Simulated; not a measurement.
**(Al,Ga)N: orderings on the wurtzite lattice**

Small ordered supercells, each relaxed with r2SCAN; x is the share of Ga. They stand for particular orderings, not for the random alloy. Simulated, non-magnetic, generated structures, which need not be known phases.

- Al3GaN4 (P3m1, 8 atoms): the symmetry is P3m1 (No. 156, trigonal); a = 3.125 Å, c = 10.073 Å in the conventional setting, 10.65 Å³ an atom. Around Al lie 4 N at 1.89–1.90 Å; around Al lie 4 N at 1.90 Å; around Ga lie 4 N at 1.92–1.97 Å; around N lie 4 Al at 1.90 Å; around N lie 1 Al at 1.90 Å and 3 Ga at 1.92 Å; around N lie 3 Al at 1.89 Å and 1 Ga at 1.97 Å.
- AlGaN2 (P3m1, 4 atoms): space group P3m1 (No. 156), trigonal; a = 3.143 Å, c = 5.093 Å in the conventional setting, 10.90 Å³ an atom. Al has 4 N at 1.89–1.90 Å; Ga has 4 N at 1.93–1.96 Å; N has 1 Al at 1.89 Å and 3 Ga at 1.93 Å; N has 3 Al at 1.90 Å and 1 Ga at 1.96 Å.
- AlGaN2 (Pmn2_1, 8 atoms): it is orthorhombic, Pmn2_1 (No. 31); conventional cell a = 3.144 Å, b = 5.445 Å, c = 5.087 Å, 10.89 Å³ an atom. Al is surrounded by 4 N at 1.88–1.90 Å; Ga is surrounded by 4 N at 1.94–1.96 Å; N is surrounded by 3 Al at 1.90 Å and 1 Ga at 1.96 Å; N is surrounded by 1 Al at 1.88 Å and 3 Ga at 1.94–1.95 Å.
- AlGa3N4 (P3m1, 8 atoms): the symmetry is P3m1 (No. 156, trigonal); conventional cell a = 3.163 Å, c = 10.278 Å, 11.13 Å³ an atom. Al is surrounded by 4 N at 1.89–1.91 Å; Ga is surrounded by 4 N at 1.94–1.95 Å; Ga is surrounded by 4 N at 1.94–1.96 Å; N is surrounded by 1 Al at 1.89 Å and 3 Ga at 1.94 Å; N is surrounded by 4 Ga at 1.94–1.95 Å; N is surrounded by 3 Al at 1.91 Å and 1 Ga at 1.96 Å.

The end members (d direct, i indirect):
```json
{"cell": "AlN (wurtzite)", "x": "0", "volume (Å³/atom)": "10.40", "gap, PBE (eV)": "4.23 d (Γ)", "gap, r2SCAN (eV)": "4.88 d (Γ)", "gap, HSE06 (eV)": "5.60 d (Γ)"}
{"cell": "GaN (wurtzite)", "x": "1", "volume (Å³/atom)": "11.37", "gap, PBE (eV)": "1.93 d (Γ)", "gap, r2SCAN (eV)": "2.35 d (Γ)", "gap, HSE06 (eV)": "3.20 d (Γ)"}
```

(1) Estimate the gaps of Al3GaN4 (P3m1, 8 atoms), x = 0.250, and set its volume against the straight line.

(2) Estimate the gaps of AlGaN2 (Pmn2_1, 8 atoms), x = 0.500, and set its volume against the straight line.

(3) Estimate the gaps of AlGaN2 (P3m1, 4 atoms), x = 0.500, and set its volume against the straight line.

(4) Estimate the gaps of AlGa3N4 (P3m1, 8 atoms), x = 0.750, and set its volume against the straight line.

## Answers

(1) 10.65 Å³ an atom (0.0 % from the straight line); PBE 3.37 d (Γ), r2SCAN 3.91 d (Γ), HSE06 4.70 d (Γ) eV. The HSE06 gap lies 0.30 eV below the line, a bowing of 1.58 eV for this cell.

(2) 10.89 Å³ an atom (0.0 % from the straight line); PBE 2.95 d (Γ), r2SCAN 3.45 d (Γ), HSE06 4.26 d (Γ) eV. The HSE06 gap lies 0.14 eV below the line, a bowing of 0.56 eV for this cell.

(3) 10.90 Å³ an atom (+0.1 % from the straight line); PBE 2.90 d (Γ), r2SCAN 3.39 d (Γ), HSE06 4.21 d (Γ) eV. The HSE06 gap lies 0.19 eV below the line, a bowing of 0.75 eV for this cell.

(4) 11.13 Å³ an atom (0.0 % from the straight line); PBE 2.35 d (Γ), r2SCAN 2.80 d (Γ), HSE06 3.64 d (Γ) eV. The HSE06 gap lies 0.16 eV below the line, a bowing of 0.86 eV for this cell.

The runs are scalar-relativistic, without spin-orbit coupling.

The meshes of the hybrids are coarse, so their gaps aren't converged to the digits shown.

Cost: 27 of the runs behind this (inputs of 4 to 8 atoms) needed 2.1 s to 2 min of wall time each (median 18 s), on 2 to 4 threads of various AMD EPYC, Arm Neoverse and Intel Xeon processors, plus one NVIDIA H100 GPU for one of the runs. For example: PBE band structure (5 runs), 2.1 to 13 s each on 2 to 4 threads; r2SCAN single point (5 runs), 3.9 to 18 s each on 2 to 4 threads; r2SCAN relaxation (5 runs), 14 to 48 s each on 2 to 4 threads; PBE relaxation (5 runs), 14 to 68 s each on 2 to 4 threads; HSE06 single point (5 runs), 24 s to 2 min each on 2 to 4 threads, plus one NVIDIA H100 GPU for one of the runs. Each time covers all that its run computed. The hosts were shared with other jobs. The program was a development build.
